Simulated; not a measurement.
An input:

```yaml
crystal:
  lattice:
    - [3.9634931307, 0.0, 0.0]
    - [-1.9817465654, 3.4324857389, 0.0]
    - [0.0, 0.0, 2.4264302084]
  atoms:
    - { symbol: Co, position: [0.0, 0.0, 0.0] }
    - { symbol: Co, position: [0.3333333333, 0.6666666667, 0.5] }
    - { symbol: Co, position: [0.6666666667, 0.3333333333, 0.5] }
hamiltonian:
  xc: lda
  pseudopotentials:
    kind: paw
    paw:
      Co: "pseudopotentials/Co.paw"
basis:
  ecutwfc: 420
  fft_grid_basis: typed
kpoints:
  mp_grid: { grid: [11, 11, 15], shift: [0, 0, 0] }
magnetization:
  spin_polarized: false
scf:
  occupations: { method: fermi_dirac, width: 0.1 }
  lower_state_search: "off"
output:
  stress: true
  write_density: true
  write_potential: true
  elf: true
  volumetric_format: npy
```

Terminal output

```
Warning: the record states the generating functional pbe (its physics header spells it `PBE`), which answers neither for hamiltonian.xc's functional nor for the lda family's — results may be inconsistent (PPs are generated against a specific XC)
Engine: dft, aarch64-unknown-linux-gnu
Pseudopotentials: kind: paw
Pseudopotential: Co, paw, valence charge 17, recommended cutoff 420 eV (normal) 
Functional definition: SPW92
  exchange = slater_x
  correlation = pw_c
Crystal: 3 atoms, lattice volume = 33.011 Å³
Basis set: ecut = 420 eV, 621 PW (Γ)
Bands: 31, of which v1, the nominal top of the filled ones, is band 26 counted from 1 (25 counted from 0)
Symmetry: 24 space group operations
Space group: P6/mmm (ITA 191), of the structure as read, at distance tolerance 3.2e-5 Å
k-points: 128 of 1815
Non-local potential: Co, projectors of the file, l = 0: 3, l = 1: 2, l = 2: 3, l = 3: 1
PAW form: soft (Blöchl's): semilocal exchange-correlation on the pseudo side does not see the compensation charge
PAW frozen core: Co, regenerated for the run's functional, and the local potential with it (the file was generated under x = pbe(κ = 0.804, μ = 0.2195149727645171), c = pbe(β = 0.06672455060314922))
PAW one-centre angular grid: Co, 590 points (default); XC on 64 Gauss nodes
Initial density: superposition of atomic densities (neutral atoms: chi_scale 0, normalization atom), corrected by the library's trained network
Initial wavefunctions: pseudopotential atomic-orbital guess
Functional: x = slater, c = lda
SCF iter   1: F=—  HF=-15187.307670 eV  |F-HF|=—  |Δ(HF+E_count)|=         —  Δρ=2.97e-2  dr2=1.94e-1  ethr=1.77e-3  ⟨swp⟩=4.4  Hψ=12555  notcnv=0
SCF iter   2: F=—  HF=-15187.296302 eV  |F-HF|=—  |Δ(HF+E_count)|=   1.14e-2  Δρ=2.09e-2  dr2=1.28e-1  ethr=3.81e-4  ⟨swp⟩=2.0  Hψ=5362  notcnv=0
SCF iter   3: F=—  HF=-15187.292840 eV  |F-HF|=—  |Δ(HF+E_count)|=   3.46e-3  Δρ=6.44e-3  dr2=1.38e-2  ethr=2.51e-4  ⟨swp⟩=1.0  Hψ=3968  notcnv=0
SCF iter   4: F=—  HF=-15187.292640 eV  |F-HF|=—  |Δ(HF+E_count)|=   1.99e-4  Δρ=2.15e-3  dr2=5.46e-4  ethr=2.70e-5  ⟨swp⟩=1.0  Hψ=3968  notcnv=0
SCF iter   5: F=—  HF=-15187.292526 eV  |F-HF|=—  |Δ(HF+E_count)|=   1.15e-4  Δρ=4.78e-4  dr2=2.93e-5  ethr=1.07e-6  ⟨swp⟩=1.1  Hψ=3983  notcnv=0
SCF iter   6: F=—  HF=-15187.292525 eV  |F-HF|=—  |Δ(HF+E_count)|=   7.99e-7  Δρ=7.18e-5  dr2=4.71e-7  ethr=5.74e-8  ⟨swp⟩=1.1  Hψ=4008  notcnv=0
SCF iter   7: F=-15187.292525 eV  HF=-15187.292525 eV  |F-HF|=2.22e-8  |Δ(HF+E_count)|=   5.68e-8  Δρ=1.83e-5  dr2=2.82e-8  ethr=1.96e-10  ⟨swp⟩=8.8  Hψ=28710  notcnv=0
SCF 1 converged in 7 iterations: F = -15187.292525 eV  dr2 = 2.82e-8
SCF converged after 7 iterations
Free energy (F): -15187.292525 eV
Harris-Foulkes:  -15187.292525 eV  (|F-HF|=2.22e-8)
Internal energy: -15186.979294 eV  (E = F + TS)
E sigma→0 (E₀):  -15187.135910 eV
Entropy (-TS):   -0.313231 eV (-104.410 meV/atom)
Fermi energy:    17.859160 eV
--- Per-component energies (eV) ---
  E_band       = -756.686059
  E_kinetic    = 1361.893014
  E_local      = -8596.091581  (includes V_loc(G=0)·N_el)
  E_nonlocal   = 1376.314401
  E_hartree    = 3589.250085
  E_xc         = -472.229375
  E_vxc        = -613.027172  (∫ρ·V_xc dr)
  E_paw        = -4355.078530  (= ΣΔE_a)
  E_vpaw       = -1464.284794  (= ΣTr[D̂ρ^β])
  E_aug_tail   = 0.000065  (compensation charges beyond the density's cutoff)
  E_ewald      = -8092.292126
  E_core_change = 1.254752  (= ΣΔE_core)
  E_smearing   = -0.313231  (= −TS)
  E_closure    = -0.000000  (closes the sum)
  Σ components = -15187.292525   (vs F -15187.292525, Δ=0.00e0)
--- Stress (GPa, compression-positive) ---
      -26.319302       0.000000       0.000000
        0.000000     -26.319302       0.000000
        0.000000       0.000000     -24.316545
  P = ⅓ Tr σ = -25.6517 GPa (-256.517 kbar)
--- Band table (eV; the first three rows and the last of 128) ---
  k-point 0: bands = ["-76.3893", "-76.3032", "-76.2609", "-40.2346", "-40.2346", "-40.0205", "-40.0205", "-39.9091", "-39.8492", "-39.8492", "-39.8016", "-39.7592", "9.0526", "13.8846", "15.1028", "15.1028", "15.1150", "15.1150", "15.4475", "15.8858", "16.3960", "16.3960", "16.9517", "16.9517", "16.9821", "16.9821", "18.2897", "18.2897", "24.6112", "24.6112", "24.6420"]
  k-point 1: bands = ["-76.3880", "-76.3021", "-76.2600", "-40.2335", "-40.2335", "-40.0179", "-40.0179", "-39.9185", "-39.8500", "-39.8500", "-39.8124", "-39.7687", "9.1762", "13.9583", "15.0518", "15.0518", "15.0699", "15.0699", "15.5655", "15.9628", "16.3321", "16.3321", "16.9742", "16.9742", "17.0403", "17.0403", "18.2562", "18.2562", "24.7461", "24.7461", "24.7532"]
  k-point 2: bands = ["-76.3842", "-76.2991", "-76.2573", "-40.2304", "-40.2304", "-40.0103", "-40.0103", "-39.9451", "-39.8524", "-39.8524", "-39.8429", "-39.7957", "9.5408", "14.1627", "14.9020", "14.9020", "14.9462", "14.9462", "15.9085", "16.1913", "16.2338", "16.2338", "16.9421", "16.9421", "17.2180", "17.2180", "18.1754", "18.1754", "25.0767", "25.0767", "25.1368"]
  k-point 127: bands = ["-76.3225", "-76.3143", "-76.2395", "-40.2775", "-40.1040", "-40.0731", "-40.0583", "-40.0397", "-40.0252", "-39.9090", "-39.8706", "-39.8632", "13.4191", "14.2305", "14.5143", "14.6909", "14.8181", "14.9805", "15.7003", "16.0996", "16.4661", "16.4745", "17.1558", "18.0687", "18.1900", "18.3576", "18.4476", "19.6421", "21.3039", "22.3244", "24.6315"]
```

Run time: the run behind this (3 atoms in its input) took 3.8 s on 2 threads of Arm Neoverse V2. The host was shared, and the program was a development build.
